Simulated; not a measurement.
# TlI: a single-point run

Wanted: a converged single-point run for TlI, and a check of what comes out. The structure is shown as the input types it. The cell is built on a prototype (NiAs type) and needn't be the phase found in nature.

Program: an electronic-structure code. Level of theory: density functional or hybrid calculation with the settings of its input, plane waves (as first typed). These are calculated values, not measurements.

2 further runs of the same task are left out: 2 that didn't finish.

### 1 The structure to begin with

The structure is hexagonal, space group P6_3/mmc (No. 194). Conventional cell: a = 4.865 Å, b = 4.865 Å, c = 8.553 Å, α = 90.00°, β = 90.00°, γ = 120.00°. Tl (site symmetry -3m) is surrounded by 6 I at 3.53 Å. Around I (site symmetry -6m2) lie 6 Tl at 3.53 Å.

Coordinates:

```cif
data_structure
_symmetry_space_group_name_H-M 'P6_3/mmc'
_symmetry_Int_Tables_number 194
_cell_length_a 4.8649
_cell_length_b 4.8649
_cell_length_c 8.5526
_cell_angle_alpha 90.000
_cell_angle_beta 90.000
_cell_angle_gamma 120.000
_cell_volume 175.30
loop_
_atom_site_label
_atom_site_type_symbol
_atom_site_symmetry_multiplicity
_atom_site_Wyckoff_symbol
_atom_site_fract_x
_atom_site_fract_y
_atom_site_fract_z
_atom_site_occupancy
Tl1 Tl 2 a 0.00000 0.00000 0.00000 1
I1 I 2 c 0.33333 0.66667 0.25000 1
```

### 2 The calculation

Contents of input.yaml:

```yaml
crystal:
  lattice:
    - [4.8648988383, 0.0, 0.0]
    - [-2.4324494192, 4.2131259808, 0.0]
    - [0.0, 0.0, 8.5526180045]
  atoms:
    - { symbol: Tl, position: [0.0, 0.0, 0.0] }
    - { symbol: Tl, position: [0.0, 0.0, 0.5] }
    - { symbol: I, position: [0.3333333333, 0.6666666667, 0.25] }
    - { symbol: I, position: [0.6666666667, 0.3333333333, 0.75] }
kpoints:
  mp_grid: { grid: [6, 6, 2] }
hamiltonian:
  xc: pbe
scf:
  occupations: { method: fixed }
  n_extra_bands: 5
  max_iter: 50
output:
  forces: true
  stress: true
  eigenvalues: true
basis:
  ecutrho_ratio: 2
```

Started as:

```sh
$ dft run input.yaml --threads 4 --pin off --max-ram 3686MiB --backend cpu --events-out ev --progress --plain --runs-dir out
```

What happens when this is run?

This run ends as converged, with warnings (cutoff below recommended). Its log warns: «basis.ecutrho_ratio = 2 (ecutrho = 840 eV) is below the records' recommended 1680 eV»

The suspect setting: basis.ecutrho_ratio is 2. The density grid can't hold the products of the orbitals.

Run again and compare: delete basis.ecutrho_ratio (the default then holds).

Two timed runs behind this (inputs of 4 atoms) took 1.6 s of wall time each, on 4 threads (processor not recorded). Among them: PBE single point, 1.6 s. The program was a development build.
